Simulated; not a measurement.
**Is this BeCr structure a true minimum?**

The calculation used an electronic-structure code, DFT r2SCAN, scalar-relativistic, plane waves, PAW. Plane waves to 500 eV, a k mesh through Γ of 22×22×22 on the computed 2-atom cell and Gaussian smearing (0.10 eV); no spin polarisation.

The cell below (2 atoms, Fm-3m (No. 225)) is relaxed within its symmetry. It is a trial structure, and others of BeCr can lie lower.

```
Be Cr
1.0
     0.00000    2.16457    2.16457
     2.16457    0.00000    2.16457
     2.16457    2.16457    0.00000
Be Cr
1 1
Direct
  0.00000 0.00000 0.00000
  0.50000 0.50000 0.50000
```

For the test a repeat of it with 8 atoms was strained at random by about 1.5 %, the atoms were moved at random (σ = 0.15 Å), and all was relaxed without symmetry on a coarse k mesh with 0.1 eV smearing.

The k mesh leaves about 4 meV/atom of noise in metals.

(1) Does it come back?

## Answers

(1) It returns to Fm-3m (No. 225), within 1 meV/atom of the start's energy. So it is a local minimum, stable against the distortions that fit this cell and this draw; softer or longer ones aren't excluded.

Cost: 3 runs of about 5.1 core-minutes in all, on Intel Xeon 6975P-C (Granite Rapids) (shared hosts).